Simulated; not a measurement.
Which arrangement of a defect in β-Si3N4 is lowest?

Calculated with an electronic-structure code (density functional theory, PAW, plane waves); no spin–orbit coupling unless a column names it. Supercell Si18N23F, charge −1, a = 7.625 Å, b = 7.625 Å, c = 8.731 Å, α = 90.00°, β = 90.00°, γ = 120.00°, the single k point (¼, ¼, ¼) without its symmetry partners. All starts hold the same atoms, so total energies compare directly. Each was relaxed with PBEsol in a fixed cell; other functionals are single points on PBEsol atoms.

Starts (places in fractions of the cell):
- start 1: F started on a N site at (0.700, 0.670, 0.417)
- start 2: F started on a N site at (0.333, 0.667, 0.417)

Q: Which start is likely to end lowest, and by about how much?

A: PBEsol: start 1, by 0.88 eV over the next; HSE06: start 1, by 0.98 eV over the next.

| start | PBEsol energy above the lowest (eV) | HSE06 energy above the lowest (eV) | moment (μB; PBEsol, HSE06) | nearest atoms at the end (Å) |
| --- | --- | --- | --- | --- |
| start 1 | 0.00 | 0.00 | 1.0; 1.0 | Si 1.75, Si 1.93, N 2.30, N 2.32 |
| start 2 | 0.88 | 0.98 | 1.0; 1.0 | Si 1.79, Si 1.89, N 2.21, N 2.26 |

The functionals agree on the lowest. By HSE06 the Boltzmann weight of the second against the lowest is about 1e-05 at 1000 K, before site counts and vibrations. In start 1, start 2 an atom moved over 1.2 Å, so the end is another structure than the start's name says.

Nearest atoms count from the first placed atom, else from the first vacant site. Each end is a point of small forces, not tested as a minimum, and a lower structure may exist that no start reached.

Timing: 5 timed runs behind this (inputs of 42 atoms) needed 8.5 s to 2 min of wall time each (median 42 s), on 4 to 7 threads of AMD EPYC 7R13 or Arm Neoverse V2, plus one NVIDIA H100 GPU for 3 of the runs. The hosts were shared, and the program was a development build.
